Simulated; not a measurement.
Relaxing mercury (omega (AlB2-type))

Computed with an electronic-structure code, DFT, PBE, plane waves (420 eV) with PAW, scalar-relativistic.

k-point mesh 7×7×10, Fermi-Dirac smearing 0.1 eV, no spin polarisation. Cell and atoms relax.

Starting structure:

```
Hg
1.0
     5.07079    0.00000    0.00000
    -2.53539    4.39143    0.00000
     0.00000    0.00000    3.10839
Hg
3
Cartesian
  0.0000 0.0000 0.0000
  0.0000 2.9276 1.5542
  2.5354 1.4638 1.5542
```

Problem. What cell does the relaxation end in?

Solution. P6/mmm with a = 5.567 Å, c = 3.281 Å (c/a = 0.589); 29.35 Å³ per atom against 23.07 at the start (27.2 %).

Problem. How much energy does the relaxation gain?

Solution. 102.3 meV per atom.

Path of the relaxation (the plane waves are chosen anew near the end, which can shift the energy a little):

```csv
step,E − E(final) (meV/atom),V (Å³/atom),P (GPa),max force (eV/Å)
0,102.28,23.073,7.16,0.000
1,17.90,26.315,1.98,0.000
2,5.18,27.797,0.77,0.000
3,2.71,29.327,-0.17,0.000
4,2.43,29.028,0.00,0.000
5,0.18,29.028,0.14,0.000
6,0.09,29.266,0.04,0.000
7,0.09,29.354,0.01,0.000
8,0.00,29.354,0.01,0.000
```

Timing: the PBE relaxation behind this (3 atoms in its input) needed 69 s of wall time on one thread (processor not recorded). The program was a development build.
